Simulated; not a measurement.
**TaPbS2: settings compared**

Input:

```yaml
crystal:
  lattice:
    - [3.334101, 0.0, 0.0]
    - [-1.667051, 2.887419, 0.0]
    - [0.0, 0.0, 9.062165]
  atoms:
    - { symbol: Ta, position: [0.3333, 0.6667, 0.5] }
    - { symbol: S, position: [0.0, 0.0, 0.31] }
    - { symbol: S, position: [0.0, 0.0, 0.69] }
    - { symbol: Pb, position: [0.0, 0.0, 0.0] }
  symmetry: { tolerance: 0.0003 }
kpoints:
  mp_grid: { grid: [6, 6, 2], shift: [0, 0, 0] }
magnetization:
  spin_polarized: false
scf:
  occupations: { method: fermi_dirac, width: 0.0538 }
hamiltonian:
  pseudopotentials: { kind: paw }
  xc: r2scan
basis:
  ecutwfc: 500
output:
  forces: true
  stress: true
  eigenvalues: true
```

Launch command:

```bash
dft run input.yaml --threads 1 --pin off --max-ram 2560MiB --backend cpu --events-out ev --progress --plain --runs-dir out
```

Origin of the cell: a known structure type with other elements, at an estimated volume, so it need not be a known compound.

Output of this run (shortened):

```
Warning: the atoms were moved onto the symmetric positions of the space group found under crystal.symmetry.tolerance 3.0e-4 (fractional; no operation is sought that the atoms, as they stand i […]
Pseudopotentials: kind: paw
Pseudopotential: Ta, paw, valence charge 13, recommended cutoff 500 eV (meta_gga), Ta.paw
Pseudopotential: S, paw, valence charge 6, recommended cutoff 500 eV (meta_gga), S.paw
Pseudopotential: Pb, paw, valence charge 14, recommended cutoff 500 eV (meta_gga), Pb.paw
Functional definition: r2SCAN
  exchange = r2scan_x(k0 = k0, k1 = k1, a1 = a1)
  correlation = r2scan_c
Crystal: 4 atoms, lattice volume = 87.241 Å³
Basis set: ecut = 500 eV, 2217 PW (Γ), exchange–correlation on 100×100×288 points (64 copies of the dense FFT grid, shifted against one another)
Bands: 24, of which v1, the nominal top of the filled ones, is band 20 counted from 1 (19 counted from 0)
[… 12 lines left out …]
Initial density: superposition of atomic densities (neutral atoms: chi_scale 0, normalization atom), corrected by the library's trained network
Functional: x = r2scan, c = r2scan; τ floored in thin density (d = 2e-4 eV/Å³)
SCF iter   1: F=—  HF=-23680.360664 eV  Δρ=6.81e-3  dr2=6.84e-2  dr2_τ=2.87e-2
SCF iter   2: F=—  HF=-23680.421324 eV  Δρ=4.85e-3  dr2=9.65e-2  dr2_τ=2.87e-3  defer=4
SCF iter   3: F=—  HF=-23680.416875 eV  Δρ=2.98e-3  dr2=5.45e-3  dr2_τ=2.26e-4  defer=4
SCF iter   4: F=—  HF=-23680.418435 eV  Δρ=6.76e-4  dr2=1.46e-3  dr2_τ=1.77e-4  defer=4
SCF iter   5: F=—  HF=-23680.418425 eV  Δρ=2.38e-4  dr2=4.80e-5  dr2_τ=1.25e-6  defer=4
SCF iter   6: F=—  HF=-23680.418455 eV  Δρ=4.90e-5  dr2=7.86e-6  dr2_τ=1.07e-7  defer=4
SCF iter   7: F=—  HF=-23680.418457 eV  Δρ=1.30e-5  dr2=1.53e-7  dr2_τ=4.10e-9  defer=4
SCF iter   8: F=-23680.418457 eV  HF=-23680.418457 eV  Δρ=4.23e-6  dr2=1.90e-8  dr2_τ=5.95e-10
SCF 1 converged in 8 iterations: F = -23680.418457 eV  dr2 = 1.90e-8
SCF converged after 8 iterations
Free energy (F): -23680.418457 eV
Harris-Foulkes:  -23680.418457 eV  (|F-HF|=6.51e-9)
Internal energy: -23680.392527 eV  (E = F + TS)
E sigma→0 (E₀):  -23680.405492 eV
Entropy (-TS):   -0.025929 eV (-6.482 meV/atom)
Fermi energy:    10.480174 eV
--- Per-component energies (eV) ---
  E_band       = -241.615098
  E_kinetic    = 865.969076
  E_local      = -2224.989860  (includes V_loc(G=0)·N_el)
  E_nonlocal   = 420.370915
  E_hartree    = 847.547399
  E_xc         = -595.596042
  E_vxc        = -554.976702  (∫ρ·V_xc dr)
  E_paw        = -20075.056806  (= ΣΔE_a)
  E_vpaw       = -473.405399  (= ΣTr[D̂ρ^β])
  E_aug_tail   = 0.000103  (compensation charges beyond the density's cutoff)
  E_vtau       = 30.321089  (kinetic-family band-sum trace: ∫τ·v_τ [+ j·A + Jᵃ·Aᵃ] dr)
  E_ewald      = -2918.627001
  E_core_change = -0.010311  (= ΣΔE_core)
  E_smearing   = -0.025929  (= −TS)
  Σ components = -23680.418457   (vs F -23680.418457, Δ=0.00e0)
--- Forces (eV/Å), atoms counted from 1 ---
  atom   1  Ta     0.000000    -0.000000    -0.000000
  atom   2  S      0.000000    -0.000000     2.654108
  atom   3  S     -0.000000    -0.000000    -2.654108
  atom   4  Pb     0.000000     0.000000    -0.000000
  max |Σ_I F_I| component: 1.27e-16 eV/Å
--- Stress (GPa, compression-positive) ---
       -2.929908       0.000000      -0.000000
        0.000000      -2.929908      -0.000000
       -0.000000      -0.000000     -10.372957
  P = ⅓ Tr σ = -5.4109 GPa (-54.109 kbar)
```

The same input was run again with these changes:

1. `basis.ecutrho_ratio` default → 9; `kpoints.mp_grid.shift` [0, 0, 0] → [0.5, 0.5, 0.5]
2. `scf.lower_state_search` default → "off"; `magnetization` { spin_polarized: false } → { spin_polarized: true } (starts: flip); `kpoints.mp_grid.shift` [0, 0, 0] → [0.5, 0.5, 0.5]; typed moments: none
3. `basis.ecutwfc` 500 → "22.0 Ry"; `scf.occupations.method` fermi_dirac → methfessel_paxton; `scf.occupations.width` 0.0538 → 0.2
4. `scf.mixing` default → { algorithm: anderson, beta: 0.001, ndim: 1 }; `scf.max_iter` default → 50

```tsv
run	end	SCF iterations	P (GPa)	max force component (eV/Å)	gap on mesh (eV)	moment (μB)	ΔE(σ→0) (meV/atom)
base	converged	8	-5.41	2.654	–	–	0
1	converged	8	-5.33	2.521	–	–	18.47
2	converged	15	-5.33	2.521	–	0.00	18.48
3	converged	8	-5.39	2.650	–	–	25.32
4	converged	37	-5.41	2.654	–	–	0.00
```

Energies are compared only where functional, datasets, charge and starting cell are the same.

Not properties of the system: run 3 (too coarse or loose: `basis.ecutwfc` = "22.0 Ry", `scf.occupations.width` = 0.2).

Caveats of the base run: no moments, though an odd count or open d shells may carry them; no spin-orbit coupling, though heavy elements are present; the k mesh is coarse if the cell is a metal.

Run 1: the k mesh keeps only part of the crystal's symmetry.
Run 2: spin is on but no moment was typed; the k mesh keeps only part of the crystal's symmetry.
Run 3: the cutoff lies below the datasets' advice; wide smearing.

Time of the base run: 4.2 s of wall time on 1 CPU thread(s) of a shared host, from the program's own first density.
